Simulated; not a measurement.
# CdS (FeSe sheet): how the settings move a single-point run

Aim: see which settings change the result for CdS (FeSe sheet), by how much, and at what cost.

Method: reference: DFT, r2SCAN, all-electron LAPW, scalar-relativistic.

## (1) The starting structure

Symmetry: P4/nmm, No. 129, tetragonal system. Conventional cell: a = 4.369 Å, b = 4.369 Å, c = 18.625 Å, α = 90.00°, β = 90.00°, γ = 90.00°. Cd (site symmetry -4m2) has 4 S at 2.55 Å as nearest neighbours. Around S (site symmetry 4mm) lie 4 Cd at 2.55 Å.

Coordinates:

```
Cd S
1.0
     4.36907    0.00000    0.00000
     0.00000    4.36907    0.00000
     0.00000    0.00000   18.62510
Cd S
2 2
Direct
  0.00000 0.00000 0.50000
  0.50000 0.50000 0.50000
  0.00000 0.50000 0.57047
  0.50000 0.00000 0.42953
```

## (2) Reference

input.yaml

```yaml
crystal:
  lattice:
    - [4.3690746962, 0.0, 0.0]
    - [0.0, 4.3690746962, 0.0]
    - [0.0, 0.0, 18.6251]
  atoms:
    - { symbol: Cd, position: [0.0, 0.0, 0.5] }
    - { symbol: Cd, position: [0.5, 0.5, 0.5] }
    - { symbol: S, position: [0.0, 0.5, 0.570472391] }
    - { symbol: S, position: [0.5, 0.0, 0.429527609] }
kpoints:
  mp_grid: { grid: [9, 9, 1] }
  band_path:
    path:
      - [0.0, 0.0, 0.0]
      - [0.0, 0.5, 0.0]
      - [0.5, 0.5, 0.0]
      - [0.0, 0.0, 0.0]
      - [0.0, 0.0, 0.5]
      - [0.0, 0.5, 0.5]
      - [0.5, 0.5, 0.5]
      - [0.0, 0.0, 0.5]
      - [0.0, 0.5, 0.0]
    npoints: 8
scf:
  occupations: { method: fermi_dirac, width: 0.05 }
hamiltonian:
  xc: r2scan
  pseudopotentials: { kind: all_electron, lapw: { basis_error: 0.001 } }
output:
  forces: true
  stress: true
  eigenvalues: true
efield:
  axis: 3
  amplitude: 0
  dipole_correction: true
```

The run is started by

```
$ dft run input.yaml --threads 2 --pin off --max-ram 5120MiB --backend cpu --events-out ev --progress --plain --runs-dir out
```

Excerpt of the output:

```text
[...]
Basis set: ecut = 241.52135206658852 eV, 3063 PW (Γ), exchange–correlation at level 3
[...]
k-points: 15 of 81
[...]
SCF iter   1: F=—  HF=-326250.145793 eV  |F-HF|=—  |Δ(HF+E_count)|=         —  Δρ=2.01e-2  dr2=3.54e0  dr2_τ=6.41e-1  ethr=5.24e-3  p=0.000 e·Å  D=2.04e-15 V/Å  ΔV_dip=-0.00 eV  dr2_dipole=4.27e-12  V_vac-E_F(+/−)=5.56/5.56 eV  ⟨swp⟩=2.5  Hψ=4127  notcnv=0
[...]
preconditioner: auto → Resta (q_TF=auto, 2.071 Å⁻¹)  ε∞=2.0  [insulator: Δε(μ)=3.189 eV  Ē_g=12.065 eV  σ=0.050 eV  W_gap=1.00  n_scr=60 (ndim 8)  ℏωp=11.8 eV  f_vac=0.719  D(μ)=0.00/eV (n_scr^D=0)  ε∞_Penn≈2.0  vacuum switching on, ρ_ref=1.1e-2 e/Å³]
[...]
SCF iter   2: F=—  HF=-326249.122181 eV  |F-HF|=—  |Δ(HF+E_count)|=    1.02e0  Δρ=5.71e-3  dr2=1.67e-1  dr2_τ=5.77e-1  ethr=2.46e-4  p=0.000 e·Å  D=5.34e-7 V/Å  ΔV_dip=-0.00 eV  dr2_dipole=8.54e-12  V_vac-E_F(+/−)=5.47/5.47 eV  ⟨swp⟩=2.5  Hψ=3297  notcnv=0  de
[...]
SCF iter   7: F=—  HF=-326249.186930 eV  |F-HF|=—  |Δ(HF+E_count)|=   5.60e-5  Δρ=6.65e-6  dr2=1.81e-7  dr2_τ=6.79e-7  ethr=1.24e-8  p=-0.000 e·Å  D=-1.46e-6 V/Å  ΔV_dip=0.00 eV  dr2_dipole=7.94e-11  V_vac-E_F(+/−)=5.25/5.25 eV  ⟨swp⟩=3.0  Hψ=1971  notcnv=0
SCF iter   8: F=-326249.186931 eV  HF=-326249.186931 eV  |F-HF|=5.53e-8  |Δ(HF+E_count)|=   1.14e-6  Δρ=1.27e-6  dr2=1.05e-8  dr2_τ=2.37e-8  ethr=2.67e-10  p=0.000 e·Å  D=3.27e-6 V/Å  ΔV_dip=-0.00 eV  dr2_dipole=4.01e-10  V_vac-E_F(+/−)=5.24/5.24 eV  ⟨swp⟩=3.0
[...]
SCF converged after 8 iterations
Free energy (F): -326249.186931 eV
[...]
E sigma→0 (E₀):  -326249.186931 eV
Fermi energy:    -1.328776 eV
Dipole field:    D = 0.000003 V/Å  (p = 0.000006 e·Å, saw-weighted, corrected)
[...]
  P = ⅓ Tr σ = 1.2722 GPa (12.722 kbar)
[...]
```

Run time: 2 min. Hardware: 2 threads of Arm Neoverse V1, shared host; peak memory 0.73 GiB.

## (3) Variant: occupations.method methfessel_paxton, occupations.width 0.025

input.yaml: that of step 2 with these lines changed.

```diff
@@ -25,3 +25,3 @@
 scf:
-  occupations: { method: fermi_dirac, width: 0.05 }
+  occupations: { method: methfessel_paxton, width: 0.025 }
 hamiltonian:
```

The run is started by

```
$ dft run input.yaml --threads 2 --pin off --max-ram 5120MiB --backend cpu --events-out ev --progress --plain --runs-dir out
```

Standard output, cut to the lines that bear on the results:

```text
LAPW: plane waves up to 7.962 Å⁻¹, error target 1.0e-3 eV per atom; small_component_spin mean_spin; S in spheres of 1.107 Å, 14 of its electrons in bands, Dirac shells []; Cd in spheres of 1.442 Å, 20 of its electrons in bands, Dirac shells []
[...]
Pseudopotentials: kind: all_electron
Pseudopotential: Cd, LAPW, valence charge 20, Koelling and Harmon's equation, gaussian nucleus
Pseudopotential: S, LAPW, valence charge 14, Koelling and Harmon's equation, gaussian nucleus
Functional definition: r2SCAN
[...]
Crystal: 4 atoms, lattice volume = 355.531 Å³
Basis set: ecut = 241.52135206658852 eV, 3063 PW (Γ), exchange–correlation at level 3
Bands: 41, of which v1, the nominal top of the filled ones, is band 34 counted from 1 (33 counted from 0)
Symmetry: 8 space group operations
k-points: 15 of 81
[...]
SCF iter   1: F=—  HF=-326250.145793 eV  |F-HF|=—  |Δ(HF+E_count)|=         —  Δρ=2.01e-2  dr2=3.54e0  dr2_τ=6.41e-1  ethr=5.24e-3  p=0.000 e·Å  D=2.04e-15 V/Å  ΔV_dip=-0.00 eV  dr2_dipole=4.27e-12  V_vac-E_F(+/−)=5.62/5.62 eV  ⟨swp⟩=2.5  Hψ=4127  notcnv=0
[...]
the basis was enlarged: its passes take 4.6 MiB over the memory plan, 2 of 2 planned eigensolver slots
[...]
SCF iter   8: F=-326249.186931 eV  HF=-326249.186931 eV  |F-HF|=6.23e-8  |Δ(HF+E_count)|=   1.22e-6  S|Δr|=    0.00e0  Δρ=1.33e-6  dr2=1.06e-8  dr2_τ=2.46e-8  ethr=2.88e-10  p=0.000 e·Å  D=2.56e-6 V/Å  ΔV_dip=-0.00 eV  dr2_dipole=2.44e-10  V_vac-E_F(+/−)=5.30/5.30 eV  ⟨swp⟩=3.0  Hψ=1905  notcnv=0
[...]
NSCF: frozen V_eff on 65 k-points
[...]
SCF converged after 8 iterations
Stability not checked: this state was not tested for a lower state beside it, because cold or Methfessel-Paxton smearing, or corrected tetrahedra, fill the levels in a way that the test cannot read (fill_not_monotonic; see scf.lower_state_search)
Free energy (F): -326249.186931 eV
[...]
E sigma→0 (E₀):  -326249.186931 eV
Fermi energy:    -1.388944 eV
Step filling:    the computed levels leave a gap of 2.8268 eV = 113.1 smearing widths at the electron count; against every level under it full and every level over it empty, smearing changes F+E_penalty+E_count by +0.00e0 meV and its σ→0 estimate by +0.00e0 meV
Dipole field:    D = 0.000003 V/Å  (p = 0.000005 e·Å, saw-weighted, corrected)
Work function:   Φ+ = 5.3048 eV   Φ− = 5.3048 eV
Levels:          The Fermi level and band energies are counted from a zero that moves with the ramp; work functions are not
[...]
--- Forces (eV/Å), atoms counted from 1 ---
  atom   1  Cd     0.00000000     0.00000000    -0.00000160
  atom   2  Cd    -0.00000000     0.00000000    -0.00000160
  atom   3  S      0.00000000     0.00000000     0.68386107
  atom   4  S      0.00000000     0.00000000    -0.68386066
[...]
--- Stress (GPa, compression-positive) ---
        1.503740       0.000000      -0.000000
        0.000000       1.503740       0.000000
       -0.000000       0.000000       0.809198
  P = ⅓ Tr σ = 1.2722 GPa (12.722 kbar)
--- Band table (eV; the first three rows and the last of 15) ---
[...]
```

It took 2.1 min on 2 threads of Arm Neoverse V1, shared host; peak memory 0.73 GiB.

The changed input (smearing) leaves the energy the same to the digits printed.

## (4) Side by side

```csv
run,ending,energy change,gap (eV),force (eV/Å),cycles,time
reference,converged,0,2.83,0.68,8,2 min
"1: occupations.method methfessel_paxton, occupations.width 0.025",converged,0.0 meV/atom (σ→0),2.83,0.68,8,2.1 min
```

Residual by cycle in the longest SCF loop of each run; runs are numbered as in the table. The quantity is the density residual dr2, in eV.

```csv
cycle,reference,run 1
1,3.54,3.54
2,0.167,0.167
3,0.0613,0.0613
4,0.00221,0.00222
5,1.1e-4,1.1e-4
6,8.4e-6,8.5e-6
7,1.8e-7,2.0e-7
8,1.0e-8,1.1e-8
```

**Reading.** The changed input (smearing) leaves the energy the same to the digits printed.

The gaps are Kohn-Sham values of a semilocal functional, not quasiparticle or optical gaps. Such gaps usually fall short of the measured ones.
